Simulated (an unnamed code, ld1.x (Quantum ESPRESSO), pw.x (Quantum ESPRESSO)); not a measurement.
## pw.x on bcc P: one setting changed

Potential: norm-conserving RRKJ (Kleinman–Bylander form), ld1.x (Quantum ESPRESSO) 7.5, LDA (PW92); core [Ne], reference 3s2 3p2; waves: 3p (bound): rc 1.90 bohr; 3d channel at 0.05 Ry: rc 1.80 bohr; 3s (bound): rc 1.70 bohr; local part: the s channel; core correction: a·sin(br)/r model core, default radius (core density twice the valence density); rho0 0.02.

The reference run (k-mesh 15³, cutoffs 55/220 Ry, Fermi–Dirac 0.01 Ry, mixing_beta 0.4, conv_thr 1e-9, no spin) gives -0.89 GPa at 13.634 Å³/atom, where all-electron LAPW gives -0.50 GPa. This run, with its own iteration cap, changes degauss to 0, a wrong or extreme entry chosen on purpose.

```
&control
  calculation='scf', prefix='x', pseudo_dir='./', outdir='./tmp', tstress=.true., disk_io='none'
/
&system
  ibrav=0, nat=1, ntyp=1, ecutwfc=55, ecutrho=220, nbnd=9,
  occupations='smearing', smearing='fd', degauss=0
/
&electrons
  conv_thr=1e-09, mixing_beta=0.4, electron_maxstep=70
/
ATOMIC_SPECIES
P 1.0 P.UPF
CELL_PARAMETERS angstrom
  -1.50494663 1.50494663 1.50494663
  1.50494663 -1.50494663 1.50494663
  1.50494663 1.50494663 -1.50494663
ATOMIC_POSITIONS crystal
P 0.0000 0.0000 0.0000
K_POINTS automatic
15 15 15 0 0 0
```

```bash
pw.x < P.scf.in > P.scf.out
```

Q: How does the run end?

A: It stops with "set_occupations: smearing requires a value for gaussian broadening (degauss)".

```
Error in routine  set_occupations (1):
      smearing requires a value for gaussian broadening (degauss)
```

One of the runs behind this took 1.2 s of wall time on one thread of Arm Neoverse V1. The host was shared with other jobs, which can slow a run.
